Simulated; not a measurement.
Input

```yaml
crystal:
  lattice:
    - [-4.3752418631, 4.3752418631, 2.3888820573]
    - [4.3752418631, -4.3752418631, 2.3888820573]
    - [4.3752418631, 4.3752418631, -2.3888820573]
  atoms:
    - { symbol: Rb, position: [0.0, 0.0, 0.0] }
    - { symbol: Rb, position: [0.75, 0.25, 0.5] }
hamiltonian:
  xc: rpbe
  pseudopotentials:
    kind: paw
    paw:
      Rb: "pseudopotentials/Rb.paw"
basis:
  ecutwfc: 420
  fft_grid_basis: typed
kpoints:
  mp_grid: { grid: [8, 8, 5], shift: [0, 0, 0] }
magnetization:
  spin_polarized: false
scf:
  occupations: { method: fermi_dirac, width: 0.1 }
relax:
  max_steps: 60
  f_tol: 0.01
  cell: {}
```

and its output:

```
Warning: crystal.symmetry: narrowed to the stabiliser of the k-point mesh — unitary ops 16 → 4; excluded 12 operations that carry a point of the 8×8×5 mesh (shift [0, 0, 0]) off the mesh (the run samples exactly the mesh kpoints.mp_grid names, as under crystal.symmetry.detect: false, and its converged state has the mesh's symmetry, not the crystal's; ε∞, the Born charges and the force constants of a linear response (`dielectric:` by the response, `phonons.method: dfpt`) are averaged over those of the crystal's operations that the state keeps within a tolerance, where `mesh_tensors`, `unaveraged_element` or `gamma_mean_max_change_ev_ang2` stands beside them; a row that `dielectric.field_direction` solves alone is averaged likewise, with nothing beside; a Γ-centred mesh of equal divisions is mapped onto itself by every operation and keeps the whole group, as does a half-shifted one under kpoints.further_shifts: images)
Engine: dft, aarch64-unknown-linux-gnu
Pseudopotentials: kind: paw
Pseudopotential: Rb, paw, valence charge 9, recommended cutoff 420 eV (normal) 
Functional definition: RPBE
  parameter kappa = 0.804
  parameter beta = 0.06672455060314922
  exchange = rpbe_x(kappa = kappa, mu = beta*pi^2/3)
  correlation = pbe_c(beta = beta)
Crystal: 2 atoms, lattice volume = 182.919 Å³
Basis set: ecut = 420 eV, 3571 PW (Γ), exchange–correlation on 90×90×90 points (8 copies of the dense FFT grid, shifted against one another)
Bands: 13, of which v1, the nominal top of the filled ones, is band 9 counted from 1 (8 counted from 0)
Symmetry: 4 space group operations
k-points: 93 of 320
Non-local potential: Rb, projectors of the file, l = 0: 3, l = 1: 2, l = 2: 2
PAW form: soft (Blöchl's): semilocal exchange-correlation on the pseudo side does not see the compensation charge
PAW frozen core: Rb, regenerated for the run's functional, and the local potential with it (the file was generated under x = pbe(κ = 0.804, μ = 0.2195149727645171), c = pbe(β = 0.06672455060314922))
PAW one-centre angular grid: Rb, 110 points (default); XC on 64 Gauss nodes
Initial density: superposition of atomic densities (neutral atoms: chi_scale 0, normalization atom), corrected by the library's trained network
Initial wavefunctions: pseudopotential atomic-orbital guess
Functional: x = rpbe, c = pbe(β = 0.06672455060314922)
SCF iter   1: F=—  HF=-6548.143027 eV  |F-HF|=—  |Δ(HF+E_count)|=         —  Δρ=1.18e-3  dr2=2.60e-3  ethr=1.77e-3  ⟨swp⟩=7.2  Hψ=8024  notcnv=0
SCF iter   2: F=—  HF=-6548.145445 eV  |F-HF|=—  |Δ(HF+E_count)|=   2.42e-3  Δρ=8.21e-4  dr2=1.50e-3  ethr=1.45e-5  ⟨swp⟩=2.2  Hψ=2672  notcnv=0
SCF iter   3: F=—  HF=-6548.146427 eV  |F-HF|=—  |Δ(HF+E_count)|=   9.82e-4  Δρ=2.63e-4  dr2=2.39e-4  ethr=8.33e-6  ⟨swp⟩=1.9  Hψ=1336  notcnv=0
SCF iter   4: F=—  HF=-6548.146507 eV  |F-HF|=—  |Δ(HF+E_count)|=   7.99e-5  Δρ=1.32e-4  dr2=7.79e-5  ethr=1.33e-6  ⟨swp⟩=1.8  Hψ=1310  notcnv=0
SCF iter   5: F=—  HF=-6548.146496 eV  |F-HF|=—  |Δ(HF+E_count)|=   1.05e-5  Δρ=2.89e-5  dr2=3.35e-6  ethr=4.33e-7  ⟨swp⟩=2.0  Hψ=1378  notcnv=0
SCF iter   6: F=—  HF=-6548.146497 eV  |F-HF|=—  |Δ(HF+E_count)|=   6.33e-7  Δρ=1.01e-5  dr2=2.16e-7  ethr=1.86e-8  ⟨swp⟩=2.1  Hψ=1937  notcnv=0
SCF iter   7: F=-6548.146497 eV  HF=-6548.146497 eV  |F-HF|=1.41e-8  |Δ(HF+E_count)|=   2.15e-7  Δρ=2.40e-6  dr2=1.27e-8  ethr=5.56e-10  ⟨swp⟩=4.8  Hψ=4324  notcnv=0
SCF 1 converged in 7 iterations: F = -6548.146497 eV  dr2 = 1.27e-8
...
iter 1 solved again at ethr=3.36e-7 eV; its pass at ethr=3.10e-3 eV (dr2=6.04e-5 eV) is discarded
SCF iter   1: F=—  HF=-6548.277551 eV  |F-HF|=—  |Δ(HF+E_count)|=         —  Δρ=2.34e-6  dr2=9.31e-9  ethr=3.36e-7  ⟨swp⟩=3.4  Hψ=11899  notcnv=0
eigensolver tolerance schedule: the retry pair's looser diagonalisation over-reported the residual by 6487.32 of it (diagonalisation noise at 2.36 of the residual, at the tolerance the schedule requests for it); recorded, not acted on — ethr = c·dr2/N_el stays at c = 1.0e-1
SCF iter   2: F=—  HF=-6548.277554 eV  |F-HF|=—  |Δ(HF+E_count)|=   2.94e-6  Δρ=1.35e-6  dr2=5.55e-9  ethr=5.17e-11  ⟨swp⟩=3.3  Hψ=3075  notcnv=0
SCF iter   3: F=—  HF=-6548.277554 eV  |F-HF|=—  |Δ(HF+E_count)|=   2.10e-8  Δρ=5.90e-7  dr2=2.10e-9  ethr=3.08e-11  ⟨swp⟩=1.8  Hψ=1311  notcnv=0
SCF iter   4: F=—  HF=-6548.277554 eV  |F-HF|=—  |Δ(HF+E_count)|=   1.86e-9  Δρ=3.83e-7  dr2=1.68e-10  ethr=1.16e-11  ⟨swp⟩=3.0  Hψ=1993  notcnv=0
SCF iter   5: F=—  HF=-6548.277554 eV  |F-HF|=—  |Δ(HF+E_count)|=  4.87e-10  Δρ=1.52e-7  dr2=3.30e-11  ethr=1.00e-12  ⟨swp⟩=1.9  Hψ=1342  notcnv=0
SCF iter   6: F=-6548.277554 eV  HF=-6548.277554 eV  |F-HF|=6.37e-12  |Δ(HF+E_count)|=  1.64e-11  Δρ=3.94e-8  dr2=3.36e-12  ethr=1.00e-12  ⟨swp⟩=6.2  Hψ=5235  notcnv=0
SCF 20 converged in 6 iterations: F = -6548.277554 eV  dr2 = 3.36e-12
relax step  20: F+E_penalty+E_count = -6548.27755432 eV  Δ(F+E_penalty+E_count) = -3.091e-6 eV  max|allowed force component| = 5.041e-4 eV/Å  Δτ_max = 0.0000 Å  P = +0.006 GPa  Ω = 202.786 Å³  stress off target by 3.22e-2 GPa  SCF on the basis re-selected at this cell (its energy is not comparable with the rows above)  (6 SCF iters)
basis re-selected at this cell: Δ(F+E_penalty+E_count) = -3.091e-6 eV, ΔP = +0.000 GPa vs the last step (what re-selecting the basis moved, of the pressure what is left beyond the Pulay correction that the steps carried, after the strain that the cell walked since its last selection, with what the two solves' SCF thresholds leave and, on support functions, any second-order correction that the steps lacked; it is no measure of the basis error at this ecutwfc). This SCF's stress stands 3.22e-2 GPa from its target on what of the cell is left free (relax.cell.stress_tol is 5.00e-2 GPa) and its largest allowed force component is 5.04e-4 eV/Å (relax.f_tol is 1.00e-2 eV/Å): within both
SCF converged after 6 iterations
Free energy (F): -6548.277554 eV
Harris-Foulkes:  -6548.277554 eV  (|F-HF|=6.37e-12)
Internal energy: -6548.214367 eV  (E = F + TS)
E sigma→0 (E₀):  -6548.245961 eV
Entropy (-TS):   -0.063188 eV (-31.594 meV/atom)
Fermi energy:    1.637218 eV
--- Per-component energies (eV) ---
  E_band       = -245.246947
  E_kinetic    = 381.467842
  E_local      = -1461.204742  (includes V_loc(G=0)·N_el)
  E_nonlocal   = 344.707135
  E_hartree    = 416.347631
  E_xc         = -259.728585
  E_vxc        = -270.585185  (∫ρ·V_xc dr)
  E_paw        = -5248.017215  (= ΣΔE_a)
  E_vpaw       = -72.327221  (= ΣTr[D̂ρ^β])
  E_aug_tail   = -0.000001  (compensation charges beyond the density's cutoff)
  E_ewald      = -721.654243
  E_core_change = -0.132188  (= ΣΔE_core)
  E_smearing   = -0.063188  (= −TS)
  E_closure    = 0.000000  (closes the sum)
  Σ components = -6548.277554   (vs F -6548.277554, Δ=0.00e0)
--- Forces (eV/Å), atoms counted from 1 ---
  atom   1  Rb    -0.00050410     0.00050410     0.00000000
  atom   2  Rb     0.00050410    -0.00050410    -0.00000000
  max |Σ_I F_I| component: 0.00e0 eV/Å
--- Stress (GPa, compression-positive) ---
        0.012462       0.011301       0.013028
        0.011301       0.012462       0.013028
        0.013028       0.013028      -0.008259
  P = ⅓ Tr σ = 0.0056 GPa (0.056 kbar)
--- Relaxed structure (18 steps of the walk, 18 accepted, 2 SCFs on fresh bases) ---
  F+E_penalty+E_count = -6548.27755432 eV   max|allowed force component| = 5.041e-4 eV/Å   (the final SCF, on the basis selected at the relaxed cell)
  cell:  # Å, volume = 202.7856 Å³
    - [-3.2675855307511203, 3.336996843940191, 2.5320631944281073]
    - [3.336996843940191, -3.2675855307511203, 2.5320631944281073]
    - [6.030031876354752, 6.030031876354752, -2.404936247197899]
  atoms:
    - { symbol: Rb, position: [0.0048848269809684, -0.0048848269809684, 0.0] }
    - { symbol: Rb, position: [0.7451151730190313, 0.2548848269809686, 0.49999999999999967] }
```

The RPBE relaxation behind this (2 atoms in its input) took 84 s of wall time on 2 threads (processor not recorded). The program was a development build.
